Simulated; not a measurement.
## GdTaO4 (P2/c) at 2 levels of theory

One geometry, relaxed with PBE; plane waves with PAW potentials, scalar-relativistic. Collinear spin; the first row ends at 14.0 μB a primitive cell. Gaps are the least over mesh and band path; pressure is positive in compression.

```
Gd Ta O
1.0
     5.19748    0.00000   -0.00381
     0.00000    5.58267    0.00000
    -0.62722    0.00000    5.34999
Gd Ta O
2 2 8
Direct
  0.00000 0.76747 0.25000
  0.00000 0.23253 0.75000
  0.50000 0.31071 0.25000
  0.50000 0.68929 0.75000
  0.74788 0.09096 0.39507
  0.25212 0.09096 0.10493
  0.72770 0.43454 0.00400
  0.27230 0.43454 0.49600
  0.25212 0.90904 0.60493
  0.74788 0.90904 0.89507
  0.72770 0.56546 0.50400
  0.27230 0.56546 0.99600
```

```csv
level,cutoff (eV),k mesh,gap (eV),pressure (GPa),largest moment (μB)
PBE,420,6×4×4,3.33,0.0,6.82
```

Task: What comes out on the same cell with r2SCAN?

Result:
| level | cutoff (eV) | k mesh | gap (eV) | pressure (GPa) | largest moment (μB) |
| --- | --- | --- | --- | --- | --- |
| r2SCAN | 500 | 6×4×4 | 4.49 | -4.5 | 6.88 |

The state reached may not be the lowest one. Spin-orbit coupling matters for the bands of heavy elements and is left out.

The structure comes from a proposed guess; another structure or a mixture of phases may lie lower. The 4f shell has no Hubbard U here.

Run times: 4 of the runs behind this (inputs of 12 atoms) took 76 s to 10 min of wall time each, on one thread of Intel Xeon at 2.7 GHz. Of these: PBE cell relaxation (2 runs), 76 s to 10 min each; r2SCAN single point, 9.9 min. This isn't a like-for-like benchmark. The hosts were shared, and the program was a development build.
